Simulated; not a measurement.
Input and output of a band-structure calculation on Ca₃MgF₈ on the sites of the fluorite structure (relaxed group Cmmm) (PBE). The geometry is the r2SCAN minimum.

input.yaml:
```yaml
crystal:
  lattice:
    - [3.7306512788, -5.3248449775, 0.0]
    - [3.7306512788, 5.3248449775, 0.0]
    - [0.0, 0.0, 3.7863862769]
  atoms:
    - { symbol: Mg, position: [0.0, 0.0, 0.0] }
    - { symbol: F, position: [0.3747109094, 0.6252890906, 0.5] }
    - { symbol: F, position: [0.1163283658, 0.8836716342, 0.5] }
    - { symbol: Ca, position: [0.5, 0.0, 0.5] }
    - { symbol: F, position: [0.8855345894, 0.6443482265, 0.0] }
    - { symbol: F, position: [0.6443482265, 0.8855345894, 0.0] }
    - { symbol: Ca, position: [0.0, 0.5, 0.5] }
    - { symbol: F, position: [0.3556517735, 0.1144654106, 0.0] }
    - { symbol: F, position: [0.1144654106, 0.3556517735, 0.0] }
    - { symbol: Ca, position: [0.5, 0.5, 0.0] }
    - { symbol: F, position: [0.8836716342, 0.1163283658, 0.5] }
    - { symbol: F, position: [0.6252890906, 0.3747109094, 0.5] }
kpoints:
  mp_grid: { grid: [4, 4, 6] }
  band_path:
    path:
      - [[0.0, 0.0, 0.0], [-0.5, 0.5, -1.089961311606e-18], [-0.3727143587296, 0.6272856412704, -1.089961311606e-18]]
      - [[0.3727143587296, 0.3727143587296, -2.418929706841e-34], [0.0, 0.0, 0.0], [4.766741867172e-35, 3.584987567691e-35, 0.5], [0.3727143587296, 0.3727143587296, 0.5]]
      - [[-0.3727143587296, 0.6272856412704, 0.5], [-0.5, 0.5, 0.5], [-0.5, 0.5, -1.089961311606e-18]]
      - [[0.0, 0.0, 0.0], [1.371130977259e-17, 0.5, -5.449806558032e-19], [1.478867886789e-17, 0.5, 0.5], [4.766741867172e-35, 3.584987567691e-35, 0.5], [-0.5, 0.5, 0.5]]
    npoints: 10
hamiltonian:
  xc: pbe
scf:
  occupations: { method: fermi_dirac, width: 0.02 }
  n_extra_bands: 7
output:
  forces: true
  stress: true
  eigenvalues: true
```

It took 36 s on 1 × NVIDIA H100 80GB HBM3 with 2 threads of AMD EPYC 7R13 Processor (Zen 3), with other jobs on the host, load about 2.3 per core; peak host memory 1.3 GiB.

Abridged output:
```
scf.n_extra_bands = 7 over 48 filled bands (N_el = 96.0): the run solves 55 bands
Pseudopotential: Mg, paw, valence charge 10, recommended cutoff 420 eV (normal)
Pseudopotential: F, paw, valence charge 7, recommended cutoff 420 eV (normal)
Pseudopotential: Ca, paw, valence charge 10, recommended cutoff 420 eV (normal)
Functional definition: PBE
Crystal: 12 atoms, lattice volume = 150.434 Å³
Basis set: ecut = 420 eV, 2941 PW (Γ)
Symmetry: 8 space group operations
Space group: Cmmm (ITA 65)
k-points: 28 of 96
SCF 1 converged in 7 iterations: F = -13864.119323 eV  dr2 = 3.00e-8
NSCF: frozen V_eff on 114 k-points
Free energy (F): -13864.119323 eV
Fermi energy:    7.206128 eV
--- Per-component energies (eV) ---
  E_band       = -930.547399
  E_kinetic    = 2578.344702
  E_local      = -7875.332597
  E_nonlocal   = 872.619626
  E_hartree    = 2814.161944
  E_xc         = -1088.153087
  E_vxc        = -1381.047702
  E_paw        = -4473.906688
  E_vpaw       = -753.477553
  E_ewald      = -6691.869779
--- Forces (eV/Å), atoms counted from 1 ---
  atom   1  Mg      0.00000      0.00000      0.00000
  atom   2  F       0.00000      0.00356      0.00000
  atom   3  F       0.00000    -0.01048      0.00000
  atom   4  Ca      0.00000      0.00000      0.00000
  atom   5  F     -0.01380    -0.01375      0.00000
  atom   6  F     -0.01380      0.01375      0.00000
  atom   7  Ca      0.00000      0.00000      0.00000
  atom   8  F       0.01380    -0.01375      0.00000
  atom   9  F       0.01380      0.01375      0.00000
  atom  10  Ca      0.00000      0.00000      0.00000
  atom  11  F       0.00000      0.01048      0.00000
  atom  12  F       0.00000    -0.00356      0.00000
--- Stress (GPa, compression-positive) ---
        3.693755       0.000000       0.000000
        0.000000       3.686053       0.000000
        0.000000       0.000000       3.674609
  P = ⅓ Tr σ = 3.6848 GPa (36.848 kbar)
--- Band table (eV; the first three rows and the last of 28) ---
  k-point 0: bands = […, 3.3123, 3.3244, 3.3739, 3.4014, 3.4994, 3.8024, 10.5789, 11.9064, 12.7576, 12.7655, …]
  k-point 1: bands = […, 3.2292, 3.3164, 3.3201, 3.3432, 3.5091, 3.7739, 11.0620, 12.0674, 12.5794, 12.6254, …]
  k-point 2: bands = […, 3.3162, 3.3226, 3.4833, 3.4952, 3.5629, 3.7276, 12.0281, 12.0991, 12.4245, 12.4644, …]
  k-point 27: bands = […, 3.2344, 3.3802, 3.4059, 3.4801, 3.7328, 3.8207, 11.4971, 12.1098, 13.0669, 13.1136, …]
```

The rows of the band table are 0: (0, 0, 0) = Γ, 1: (0, 0, 1/6), 2: (0, 0, 1/3), 27: (-1/2, -1/2, -1/2) = T.

Levels along the path, in eV from the valence top (v1 is the last filled band, c1 the first empty one):
```tsv
point	distance (1/Å)	v2	v1	c1	c2
Γ	0.00	-0.32	-0.02	6.76	8.09
·	0.29	-0.27	-0.25	7.30	8.23
Y	0.59	-0.27	-0.24	8.21	8.33
·	0.70	-0.26	-0.25	8.24	8.32
C₀	0.80	-0.29	-0.23	8.25	8.32
Σ₀	0.80	-0.29	-0.23	8.25	8.32
·	1.06	-0.37	-0.10	7.57	8.33
·	1.37	-0.32	-0.02	6.78	8.09
Γ	1.43	-0.32	-0.02	6.76	8.09
·	1.76	-0.31	-0.06	7.43	8.31
·	2.18	-0.17	-0.11	8.14	8.55
Z	2.26	-0.15	-0.12	8.13	8.54
·	2.51	-0.28	-0.13	8.27	8.39
·	2.83	-0.25	-0.10	7.88	8.32
A₀	2.89	-0.19	-0.07	7.80	8.31
E₀	2.89	-0.19	-0.07	7.80	8.31
·	2.95	-0.14	-0.04	7.74	8.30
·	3.06	-0.09	0.00	7.68	8.29
T	3.10	-0.09	0.00	7.68	8.29
·	3.35	-0.20	-0.13	7.82	8.38
·	3.77	-0.29	-0.26	8.28	8.29
Y	3.93	-0.27	-0.24	8.21	8.33
Γ	3.93	-0.32	-0.02	6.76	8.09
·	4.04	-0.32	-0.04	6.83	8.11
·	4.29	-0.36	-0.19	7.51	8.28
S	4.45	-0.37	-0.25	8.05	8.07
·	4.61	-0.33	-0.24	8.10	8.18
·	5.03	-0.23	-0.20	8.17	8.43
R	5.28	-0.24	-0.23	8.13	8.37
·	5.38	-0.23	-0.22	8.12	8.38
·	5.64	-0.17	-0.14	8.12	8.49
Z	5.79	-0.15	-0.12	8.13	8.54
·	5.91	-0.15	-0.13	8.06	8.52
·	6.20	-0.10	-0.02	7.75	8.34
T	6.38	-0.09	0.00	7.68	8.29
```

PBE gives an indirect gap of 6.76 eV, from T to Γ; the least direct gap is 6.78 eV at Γ. Least and direct gap differ so little that the kind isn't settled. The gap is the least over the mesh and the extra points. The mean pressure is +3.68 GPa (compression positive), so PBE would enlarge the cell's volume.

The cell comes from a prototype generator: it can be a known phase or a hypothetical one. Spin polarisation is off.
